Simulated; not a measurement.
Below is a relaxed structure of Nb2O5. The cell was found from a structure generator's guess, not taken from experiment.

Computed with DFT PBE, scalar-relativistic, plane waves, PAW. Cutoff 420 eV, Γ-centred mesh, Gaussian smearing, no spin polarisation.

```cif
data_structure
_symmetry_space_group_name_H-M 'P 1'
_symmetry_Int_Tables_number 1
_cell_length_a 5.0955
_cell_length_b 5.1000
_cell_length_c 5.8435
_cell_angle_alpha 64.869
_cell_angle_beta 66.252
_cell_angle_gamma 89.910
_cell_volume 123.18
loop_
_atom_site_label
_atom_site_type_symbol
_atom_site_fract_x
_atom_site_fract_y
_atom_site_fract_z
_atom_site_occupancy
Nb1 Nb 0.79200 0.79116 0.40297 1
Nb2 Nb 0.20360 0.19718 0.59734 1
O1 O 0.48728 0.92544 0.60569 1
O2 O 0.51638 0.52493 0.39705 1
O3 O 0.08354 0.09213 0.38691 1
O4 O 0.92294 0.48514 0.61037 1
O5 O 0.99426 0.98403 0.99968 1
```

The zero of energy is the elements' standard structures at the same level (O₂ as a molecule); no fitted shifts are applied.

Question: What space group does it have?

Answer: P1 (No. 1). Conventional cell: a = 5.096 Å, b = 5.100 Å, c = 5.843 Å, α = 64.9°, β = 66.3°, γ = 89.9°. Nb on its first site is surrounded by 5 O at 1.84–2.08 Å; Nb on its second site is surrounded by 5 O at 1.83–2.05 Å; O on its first site is surrounded by 1 Nb at 1.87 Å and 1 Nb at 2.00 Å; O on its second site is surrounded by 2 Nb at 1.88–1.98 Å; 3 more sites not described.

Question: How far does it lie from the elements in energy?

Answer: −2.627 eV/atom. It lies below the elements, which doesn't yet make it stable against other compounds or structures.

Question: Is it a metal?

Answer: No, the gap on the 6×6×6 mesh is 2.37 eV.

The last run used a 6×6×6 mesh for its 7-atom cell and Gaussian smearing of 0.02 eV. Kohn–Sham gaps at this level usually fall short of measured ones. This cell was reached by moving the atoms of another relaxed cell at random and relaxing again, last within the group found; it had no such test of its own.

Wall times with 7 atoms in the input, where recorded: PBE single point, 14 s; PBE cell relaxation, 2.4 min. They ran on one thread of Arm Neoverse V1. Launch command: `dft run input.yaml --threads 1 --pin off --max-ram 2560MiB --backend cpu --events-out ev --progress --plain --runs-dir out`. Each time covers all that its run computed. The hosts were shared with other jobs. The program was a development build.
